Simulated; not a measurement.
# From the elastic tensor of Ga2SbAs to moduli and sound speeds

Computed with DFT PBE, scalar-relativistic, plane waves, PAW. Plane waves to 420 eV; Γ-centred k mesh 12×12×6; Fermi-Dirac smearing of 0.15 eV. No spin polarisation.

It takes space group P3m1 (No. 156, trigonal). The conventional cell has a = 4.221 Å, b = 4.221 Å, c = 6.962 Å, α = 90.00°, β = 90.00°, γ = 120.00°. Around Ga (site symmetry 3m) lie 3 As at 2.56 Å and 1 Sb at 2.70 Å. Ga (site symmetry 3m) has 1 As at 2.50 Å and 3 Sb at 2.63 Å as nearest neighbours. Sb (site symmetry 3m) has 4 Ga at 2.63 to 2.70 Å as nearest neighbours. Around As (site symmetry 3m) lie 4 Ga at 2.50 to 2.56 Å.

The cell was built by swapping an element in a database structure (itself possibly hypothetical) and relaxing; it need not be the stable form of this composition. In a metal, frequencies and elastic constants depend on the k mesh and the smearing, soft modes and shear constants most. Spin–orbit coupling is left out, which matters for heavy elements. A semilocal functional can close a gap that the real compound has.

Relaxed-ion constants (GPa, on the Cartesian axes of the calculation):
C11 = 94.5, C12 = 32.1, C13 = 21.6, C14 = 0.2, C22 = 94.5, C23 = 21.6, C24 = -0.2, C33 = 113.7, C44 = 26.6, C55 = 26.6, C56 = 0.2, C66 = 31.2 GPa; the others vanish.

Density 5.196 g/cm³; 4 atoms in 107.42 Å³.

The values that follow are for a polycrystal of randomly turned grains, by Hill's mean where one number stands.

With S = C⁻¹: B_V = (C11+C22+C33+2(C12+C13+C23))/9, G_V = (C11+C22+C33−C12−C13−C23+3(C44+C55+C66))/15, 1/B_R = S11+S22+S33+2(S12+S13+S23), 15/G_R = 4(S11+S22+S33−S12−S13−S23)+3(S44+S55+S66); Hill is their mean. Then v_l = √((B+4G/3)/ρ), v_t = √(G/ρ), v_m = [(2/v_t³+1/v_l³)/3]^(−1/3) and Θ = (ħ/k_B)·v_m·(6π²n/V)^(1/3) for n atoms in the volume V; E = 9BG/(3B+G), ν = (3B−2G)/(2(3B+G)) and A^U = 5G_V/G_R + B_V/B_R − 6.

```json
{"Bulk modulus, Voigt / Reuss / Hill": "50.4 / 50.3 / 50.3 GPa", "Shear modulus, Voigt / Reuss / Hill": "32.0 / 30.9 / 31.4 GPa", "Young's modulus": "78 GPa", "Poisson ratio": "0.241", "Pugh ratio B/G": "1.60 (under 1.75, the rule of thumb for brittle)", "Universal anisotropy index": "0.19", "Longitudinal and transverse sound speeds": "4214 and 2460 m/s", "Debye temperature from the mean sound speed": "271 K"}
```

Cost: 1 run of about 18 core-minutes, on Intel Xeon Platinum 8559C (Emerald Rapids) (shared hosts).

The elastic response is that of a moderately stiff, directionally bonded solid with modest anisotropy. C33 exceeds C11, while C44 lies below C66: compression along c meets more resistance than compression in the plane, and shear between basal layers is easier than shear within them. This suggests a wurtzite-like network, in which bonds along c must stretch under axial strain, while in-plane strain is taken up partly by bending bond angles. The almost vanishing C14 fits this picture, with anion order barely disturbing the hexagonal elastic response.

The bond lengths show how the size mismatch is shared. As and Sb layers must adopt the same in-plane lattice parameter, which probably stretches the three equivalent Ga–As bonds to 2.56 Å and compresses their Ga–Sb counterparts to 2.63 Å. The single bonds, at 2.50 and 2.70 Å, can relax more freely through the layer spacing.

The Pugh ratio agrees with the brittleness expected of covalent III–V compounds, but it determines neither the cleavage plane nor the fracture toughness, which depend on surface energies and dislocation motion.
